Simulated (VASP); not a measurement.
# Al2GaN3 (Imm2) in VASP: density of states with PBE

Aim: the density of states of Al2GaN3 with PBE.

Program: VASP 6.6.1. These are calculated values, not measurements. Logs are shortened: lines on timing, memory, paths and dates and some standing lists are left out, and cuts for length are marked.

## (1) The structure

It takes space group Imm2 (No. 44, orthorhombic). The conventional cell has a = 3.147 Å, b = 9.441 Å, c = 4.446 Å, α = 90.00°, β = 90.00°, γ = 90.00°. Al (site symmetry m) has 4 N at 1.90 to 1.91 Å as nearest neighbours. Ga (site symmetry mm2) is surrounded by 4 N at 1.96 to 1.98 Å. Around N (site symmetry m) lie 3 Al at 1.90 to 1.91 Å and 1 Ga at 1.98 Å. N (site symmetry mm2) has 2 Al at 1.90 Å and 2 Ga at 1.96 Å as nearest neighbours.

The cell was built by a generator and needn't be a form met in nature.

## (2) Density of states, PBE

Contents of POSCAR:

```
Al2GaN3                                 
1.0
   -1.5737426576      4.7206364792      2.2232197016
    1.5737426576     -4.7206364792      2.2232197016
    1.5737426576      4.7206364792     -2.2232197016
  Al              Ga              N             
     2     1     3
Direct
     0.6673638802480178    0.9996852811969617    0.6676785990510633
     0.3320066821459055    0.9996852811969617    0.3323214009489368
     0.0001951579095520    0.0001951579095520    1.0000000000000000
     0.0859478602457980    0.2571206010404252    0.8288272592053728
     0.4282933418350524    0.2571206010404252    0.1711727407946272
     0.7358559976156731    0.2358559976156731    0.5000000000000000
```

Contents of INCAR.step1:

```
SYSTEM = Al2GaN3
PREC = Accurate ; ENCUT = 520
EDIFF = 1E-6 ; ISMEAR = 0
SIGMA = 0.03 ; LREAL = .FALSE.
LASPH = .TRUE. ; NELM = 80
ALGO = Normal ; ISIF = 2
LWAVE = .FALSE. ; LCHARG = .TRUE.
GGA = PE ; NBANDS = 26
KPAR = 4
```

Contents of KPOINTS.step1:

```
Automatic mesh
0
G
  10 10 10
  0 0 0
```

Contents of INCAR.step2:

```
SYSTEM = Al2GaN3
PREC = Accurate ; ENCUT = 520
EDIFF = 1E-6 ; ISMEAR = -5
SIGMA = 0.03 ; LREAL = .FALSE.
LASPH = .TRUE. ; NELM = 80
ALGO = Normal ; ISIF = 2
LWAVE = .FALSE. ; LCHARG = .FALSE.
GGA = PE ; LORBIT = 11
NBANDS = 26 ; KPAR = 4
NEDOS = 2001 ; ICHARG = 11
```

Contents of KPOINTS.step2:

```
Automatic mesh
0
G
  15 15 15
  0 0 0
```

Potentials or basis: VASP PAW PBE potentials, release 64 (Al, Ga_d, N).

Run with:

```
> cat potpaw_PBE.64/Al/POTCAR potpaw_PBE.64/Ga_d/POTCAR potpaw_PBE.64/N/POTCAR > POTCAR
> cp INCAR.step1 INCAR
> cp KPOINTS.step1 KPOINTS
> mpirun -np 4 vasp_std > vasp.out
> cp INCAR.step2 INCAR
> cp KPOINTS.step2 KPOINTS
> mpirun -np 4 vasp_std > vasp.out
```

OUTCAR:

```text
SYSTEM = Al2GaN3
   PREC = Accurate
   ENCUT = 520
   EDIFF = 1E-6
   ISMEAR = -5
   LREAL = .FALSE.
   LASPH = .TRUE.
   NELM = 80
   ISIF = 2
   GGA = PE
   LORBIT = 11
   ICHARG = 11

 ion  position               nearest neighbor table
   1  0.667  1.000  0.668-   6 1.90   4 1.90   5 1.91   5 1.91   2 3.14   2 3.14   2 3.14   2 3.14
                             3 3.14   2 3.17
   2  0.332  1.000  0.332-   6 1.90   5 1.90   4 1.91   4 1.91   1 3.14   1 3.14   1 3.14   1 3.14
                             3 3.14   1 3.17
   3  0.000  0.000  0.000-   6 1.96   6 1.96   5 1.98   4 1.98   1 3.14   2 3.14
   4  0.086  0.257  0.829-   1 1.90   2 1.91   2 1.91   3 1.98
   5  0.428  0.257  0.171-   2 1.90   1 1.91   1 1.91   3 1.98
   6  0.736  0.236  0.500-   2 1.90   1 1.90   3 1.96   3 1.96

  LATTYP: Found a body centered orthorhombic cell.
 ALAT       =     3.1474853152
 B/A-ratio  =     1.4126958374
 C/A-ratio  =     2.9996241485

  Lattice vectors:

 A1 = (   1.5737426576,  -4.7206364792,  -2.2232197016)
 A2 = (  -1.5737426576,  -4.7206364792,   2.2232197016)
 A3 = (  -1.5737426576,   4.7206364792,  -2.2232197016)

Analysis of symmetry for initial positions (statically):
=====================================================================
 Subroutine PRICEL returns:
 Original cell was already a primitive cell.

 Routine SETGRP: Setting up the symmetry group for a
 body centered orthorhombic supercell.

 Subroutine GETGRP returns: Found  4 space group operations
 (whereof  4 operations were pure point group operations)
 out of a pool of  8 trial point group operations.

The static configuration has the point symmetry C_2v.

Analysis of symmetry for dynamics (positions and initial velocities):
=====================================================================
 Subroutine PRICEL returns:
 Original cell was already a primitive cell.

 Routine SETGRP: Setting up the symmetry group for a
 body centered orthorhombic supercell.

 Subroutine GETGRP returns: Found  4 space group operations
 (whereof  4 operations were pure point group operations)
 out of a pool of  8 trial point group operations.

The dynamic configuration has the point symmetry C_2v.

 Subroutine INISYM returns: Found  4 space group operations
 (whereof  4 operations are pure point group operations),
 and found     1 'primitive' translations

----------------------------------------------------------------------------------------

                                     Primitive cell

  volume of cell :      66.0658

  direct lattice vectors                    reciprocal lattice vectors
    -1.573742658  4.720636479  2.223219702     0.000000000  0.105917921  0.224899051
     1.573742658 -4.720636479  2.223219702     0.317713953  0.000000000  0.224899051
     1.573742658  4.720636479 -2.223219702     0.317713953  0.105917921  0.000000000

  length of vectors
     5.450117482  5.450117482  5.450117482     0.248592415  0.389257933  0.334904108

  position of ions in fractional coordinates (direct lattice)
     0.667363880  0.999685281  0.667678599
     0.332006682  0.999685281  0.332321401
     0.000195158  0.000195158  0.000000000
     0.085947860  0.257120601  0.828827259
     0.428293342  0.257120601  0.171172741
     0.735855998  0.235855998  0.500000000

  ion indices of the primitive-cell ions
   primitive index   ion index
                 1           1
                 2           2
                 3           3
                 4           4
                 5           5
                 6           6

----------------------------------------------------------------------------------------

 KPOINTS: Automatic mesh

Automatic generation of k-mesh.
 Grid dimensions read from file:
 generate k-points for:   15   15   15

 Generating k-lattice:

  Cartesian coordinates                     Fractional coordinates (reciprocal lattice)
     0.000000000  0.007061195  0.014993270     0.066666667 -0.000000000  0.000000000
     0.021180930  0.000000000  0.014993270     0.000000000  0.066666667  0.000000000
     0.021180930  0.007061195  0.000000000     0.000000000 -0.000000000  0.066666667

  Length of vectors
     0.016572828  0.025950529  0.022326941

  Shift w.r.t. Gamma in fractional coordinates (k-lattice)
     0.000000000  0.000000000  0.000000000

 TETIRR: Found   8492 inequivalent tetrahedra from    20250

 Subroutine IBZKPT returns following result:
 ===========================================

 Found    512 irreducible k-points:

 Following reciprocal coordinates:
            Coordinates               Weight
  0.000000  0.000000  0.000000      1.000000
  0.066667  0.000000  0.000000      4.000000
  0.133333  0.000000  0.000000      4.000000
  0.200000  0.000000 -0.000000      4.000000
  0.266667  0.000000  0.000000      4.000000
  0.333333  0.000000 -0.000000      4.000000
[... 16 lines left out ...]
 -0.066667  0.066667  0.000000      4.000000
  0.000000  0.133333  0.000000      4.000000
 [... further k-points ...]
   k-points           NKPTS =    512   k-points in BZ     NKDIM =    512   number of bands    NBANDS=     26
   number of dos      NEDOS =   2001   number of ions     NIONS =      6
   total plane-waves  NPLWV =  74088
   dimension x,y,z NGX =    42 NGY =   42 NGZ =   42
   dimension x,y,z NGXF=    84 NGYF=   84 NGZF=   84
   ions per type =               2   1   3
   NGX,Y,Z   is equivalent  to a cutoff of  12.81, 12.81, 12.81 a.u.
   NGXF,Y,Z  is equivalent  to a cutoff of  25.62, 25.62, 25.62 a.u.
 SYSTEM =  Al2GaN3
   PREC   = accura    normal or accurate (medium, high low for compatibility)
   ISTART =      0    job   : 0-new  1-cont  2-samecut
   ICHARG =     11    charge: 1-file 2-atom 10-const
   ISPIN  =      1    spin polarized calculation?
   LNONCOLLINEAR =      F non collinear calculations
   LSORBIT =      F    spin-orbit coupling
   LASPH  =      T    aspherical Exc in radial PAW
   ENCUT  =  520.0 eV  38.22 Ry    6.18 a.u.  10.13 10.13 10.13*2*pi/ulx,y,z
   NELM   =     80;   NELMIN=  2; NELMDL=  0     # of ELM steps
   EDIFF  = 0.1E-05   stopping-criterion for ELM
   LREAL  =      F    real-space projection
   EDIFFG = 0.1E-04   stopping-criterion for IOM
   NSW    =      0    number of steps for IOM
   IBRION =     -1    ionic relax: 0-MD 1-quasi-New 2-CG
   NFREE  =      0    steps in history (QN), initial steepest desc. (CG)
   ISIF   =      2    stress and relaxation
   ISYM   =      2    0-nonsym 1-usesym 2-fastsym
   POTIM  = 0.5000    time-step for ionic-motion
   TEBEG  =    0.0;   TEEND  =   0.0 temperature during run
   PSTRESS=    0.0 pullay stress
   NELECT =      34.0000    total number of electrons
   NUPDOWN=      -1.0000    fix difference up-down
   EMIN   =  10.00;   EMAX   =-10.00  energy-range for DOS
   EFERMI =   0.00;   METHOD = LEGACY
   ISMEAR =    -5;   SIGMA  =   0.03  broadening in eV -4-tet -1-fermi 0-gaus
   EFERMI_NEDOS =   21; number of points for ismear=-14 and -15
   IALGO  =     38    algorithm
   IMIX   =      4    mixing-type and parameters
     AMIX     =   0.40;   BMIX     =  1.00
     AMIX_MAG =   1.60;   BMIX_MAG =  1.00
  volume/ion in A,a.u.               =      11.01        74.31
  Fermi-wavevector in a.u.,A,eV,Ry     =   1.311925  2.479178 23.417620  1.721147
  Thomas-Fermi vector in A             =   2.442353
   LORBIT       =     11    0 simple, 1 ext, 2 COOP (PROOUT), +10 PAW based schemes
   GGA     = PE    functional components
   LHFCALC =     F    Hartree Fock is set to
   AEXX    =    0.0000 exact exchange contribution
   IVDW    =     0    specifies the selected vdW correction
   LEPSILON=     F    determine dielectric tensor
   LRPA    =     F    only Hartree local field effects (RPA)
 non-spin polarized calculation
 Fermi weights with tetrahedron method with Bloechl corrections
  energy-cutoff  :      520.00
  volume of cell :       66.07
 maximum number of plane-waves:      1805
 NGX is ok and might be reduce to    42

 number of electron      34.0000001 magnetization

 Free energy of the ion-electron system (eV)
  ---------------------------------------------------
  ext. energy  EPLUGINS =         0.00000000
  ---------------------------------------------------
  free energy    TOTEN  =       -41.84197554 eV

  energy without entropy =      -41.84197554  energy(sigma->0) =      -41.84197554

 E-fermi :   5.5256     XC(G=0): -11.0892

 val. band max:        5.5156806761   @ k =   0.0000   0.0000   0.0000
 cond. band min:       8.5858735391   @ k =   0.0000   0.0000   0.0000
 fundamental gap:      3.0701928630
 Fermi energy:         5.5255766021

 k-point     1 :       0.0000    0.0000    0.0000
  band No.  band energies     occupation
      1      -9.6572      2.00000
      2      -8.3229      2.00000
      3      -8.0864      2.00000
      4      -7.3905      2.00000
      5      -7.3241      2.00000
      6      -7.2423      2.00000
[... 18 lines left out ...]
     25      16.9913      0.00000
     26      17.0865      0.00000

 k-point     2 :       0.0667    0.0000    0.0000
  band No.  band energies     occupation
      1      -9.6336      2.00000
      2      -8.3239      2.00000
      3      -8.0936      2.00000
      4      -7.3907      2.00000
      5      -7.3233      2.00000
      6      -7.2423      2.00000
[... 18 lines left out ...]
     25      16.9736      0.00000
     26      17.0917      0.00000

 k-point     3 :       0.1333    0.0000    0.0000
  band No.  band energies     occupation
      1      -9.5640      2.00000
      2      -8.3278      2.00000
      3      -8.1137      2.00000
      4      -7.3914      2.00000
      5      -7.3210      2.00000
      6      -7.2421      2.00000
[... 18 lines left out ...]
     25      17.0154      0.00000
     26      17.1649      0.00000

 k-point     4 :       0.2000    0.0000   -0.0000
  band No.  band energies     occupation
      1      -9.4522      2.00000
      2      -8.3365      2.00000
      3      -8.1427      2.00000
      4      -7.3924      2.00000
      5      -7.3173      2.00000
      6      -7.2419      2.00000
[... 18 lines left out ...]
     25      16.9746      0.00000
     26      17.1525      0.00000

 k-point     5 :       0.2667    0.0000    0.0000
  band No.  band energies     occupation
      1      -9.3051      2.00000
      2      -8.3542      2.00000
      3      -8.1744      2.00000
      4      -7.3935      2.00000
      5      -7.3126      2.00000
      6      -7.2416      2.00000
[... 18 lines left out ...]
     25      16.7610      0.00000
     26      17.2263      0.00000

 k-point     6 :       0.3333    0.0000   -0.0000
  band No.  band energies     occupation
      1      -9.1348      2.00000
      2      -8.3874      2.00000
      3      -8.2016      2.00000
      4      -7.3945      2.00000
      5      -7.3073      2.00000
      6      -7.2414      2.00000
[... 427 lines left out ...]
 k-point    21 :      -0.2000    0.0667    0.0000
  band No.  band energies     occupation
      1      -9.5063      2.00000
      2      -8.3314      2.00000
      3      -8.1033      2.00000
      4      -7.3910      2.00000
      5      -7.3177      2.00000
      6      -7.2465      2.00000
[... 18 lines left out ...]
     25      17.1525      0.00000
     26      17.3514      0.00000

 k-point    22 :      -0.1333    0.0667    0.0000
  band No.  band energies     occupation
      1      -9.5826      2.00000
      2      -8.3239      2.00000
      3      -8.0857      2.00000
      4      -7.3905      2.00000
      5      -7.3200      2.00000
      6      -7.2467      2.00000
[... 18 lines left out ...]
     25      17.1090      0.00000
     26      17.2974      0.00000

 k-point    23 :      -0.0667    0.0667    0.0000
  band No.  band energies     occupation
      1      -9.6143      2.00000
      2      -8.3194      2.00000
      3      -8.0796      2.00000
      4      -7.3904      2.00000
      5      -7.3207      2.00000
      6      -7.2468      2.00000
[... 18 lines left out ...]
     25      17.0438      0.00000
     26      17.1555      0.00000

 k-point    24 :       0.0000    0.1333    0.0000
  band No.  band energies     occupation
      1      -9.4347      2.00000
      2      -8.3002      2.00000
      3      -8.0895      2.00000
      4      -7.3851      2.00000
      5      -7.3079      2.00000
      6      -7.2590      2.00000
[... 18 lines left out ...]
     25      17.0462      0.00000
     26      17.2596      0.00000

 [... further k-points ...]
[... 5 lines left out ...]
  --------------------------------------------------------------------------------------
  -------------------------------------------------------------------------------------
  Total       -0.1011894     -0.0980884     -0.1085579      0.0000000      0.0000000      0.0000000
  in kB       -2.4539674     -2.3787660     -2.6326629      0.0000000      0.0000000      0.0000000
  external PRESSURE =      -2.4884654 kB  Pullay stress =       0.0000000 kB

 VOLUME and BASIS-vectors are now :
 -----------------------------------------------------------------------------
  energy-cutoff  :      520.00
  volume of cell :       66.07
      direct lattice vectors                 reciprocal lattice vectors
    -1.573742658  4.720636479  2.223219702     0.000000000  0.105917921  0.224899051
     1.573742658 -4.720636479  2.223219702     0.317713953  0.000000000  0.224899051
     1.573742658  4.720636479 -2.223219702     0.317713953  0.105917921  0.000000000

 POSITION                                       TOTAL-FORCE (eV/Angst)
 -----------------------------------------------------------------------------------
      1.57374      1.58310      2.22182        -0.000000     -0.000034      0.000736
      1.57374     -1.58310      2.22182         0.000000      0.000034      0.000736
      0.00000      0.00000      0.00087         0.000000     -0.000000     -0.003873
      1.57374      3.10455     -1.07995         0.000000      0.003239     -0.000073
      0.00000      1.61609      1.14327        -0.000000     -0.003239     -0.000073
      0.00000      4.72064      1.04872        -0.000000     -0.000000      0.002548
 -----------------------------------------------------------------------------------
    total drift:                               -0.000474      0.000476      0.000097

  FREE ENERGIE OF THE ION-ELECTRON SYSTEM (eV)
  ---------------------------------------------------
  free  energy   TOTEN  =       -41.8419755371 eV

  energy  without entropy=      -41.8419755371  energy(sigma->0) =      -41.84197554

 total charge

# of ion       s       p       d       tot
------------------------------------------
    1        0.369   0.432   0.000   0.801
    2        0.369   0.432   0.000   0.801
    3        0.781   0.876  10.162  11.818
    4        1.223   2.587   0.000   3.809
    5        1.223   2.587   0.000   3.809
    6        1.224   2.566   0.000   3.791
--------------------------------------------------
tot          5.188   9.480  10.162  24.830
```

Run time: 3.3 min. Hardware: 4 MPI ranks of Intel Xeon 6975P-C (Granite Rapids), shared host; peak memory 0.85 GiB.

Results:

| Quantity | Value |
| --- | --- |
| Valence electrons inside the program's atomic spheres | Al 0.80; Ga 11.82; N 3.81, 3.79 |

States per cell in windows of 0.5 eV (zero at the valence-band top; states under -8 eV left out):
```
from (eV)  total  N6_p  N4_p  N5_p  Ga3_s  Ga3_p  Al1_p
     -8.0   0.00  0.00  0.00  0.00   0.00   0.00   0.00
     -7.5   0.00  0.00  0.00  0.00   0.00   0.00   0.00
     -7.0   0.00  0.00  0.00  0.00   0.00   0.00   0.00
     -6.5   0.13  0.01  0.01  0.01   0.02   0.00   0.00
     -6.0   0.63  0.07  0.05  0.05   0.11   0.01   0.01
     -5.5   1.45  0.17  0.12  0.12   0.28   0.03   0.02
     -5.0   1.71  0.15  0.19  0.19   0.07   0.05   0.02
     -4.5   0.88  0.08  0.10  0.10   0.02   0.03   0.01
     -4.0   0.78  0.07  0.10  0.10   0.01   0.03   0.02
     -3.5   1.20  0.14  0.15  0.15   0.02   0.06   0.03
     -3.0   1.32  0.17  0.18  0.18   0.03   0.06   0.03
     -2.5   1.73  0.23  0.26  0.26   0.02   0.08   0.05
     -2.0   2.40  0.36  0.39  0.39   0.01   0.13   0.07
     -1.5   2.42  0.37  0.43  0.43   0.01   0.12   0.06
     -1.0   2.35  0.44  0.42  0.42   0.00   0.11   0.04
     -0.5   1.01  0.25  0.17  0.17   0.00   0.04   0.01
      0.0   0.00  0.00  0.00  0.00   0.00   0.00   0.00
      0.5   0.00  0.00  0.00  0.00   0.00   0.00   0.00
      1.0   0.00  0.00  0.00  0.00   0.00   0.00   0.00
      1.5   0.00  0.00  0.00  0.00   0.00   0.00   0.00
      2.0   0.00  0.00  0.00  0.00   0.00   0.00   0.00
      2.5   0.00  0.00  0.00  0.00   0.00   0.00   0.00
      3.0   0.02  0.00  0.00  0.00   0.00   0.00   0.00
      3.5   0.16  0.00  0.00  0.00   0.00   0.01   0.00
      4.0   0.32  0.01  0.01  0.01   0.01   0.02   0.01
      4.5   0.56  0.02  0.03  0.03   0.02   0.03   0.01
      5.0   0.92  0.05  0.05  0.05   0.06   0.04   0.02
      5.5   1.18  0.08  0.06  0.06   0.09   0.05   0.02
      6.0   1.33  0.10  0.07  0.07   0.10   0.06   0.02
      6.5   1.08  0.06  0.06  0.06   0.07   0.06   0.02
      7.0   0.62  0.04  0.04  0.04   0.06   0.03   0.01
      7.5   0.63  0.05  0.04  0.04   0.09   0.03   0.01
```
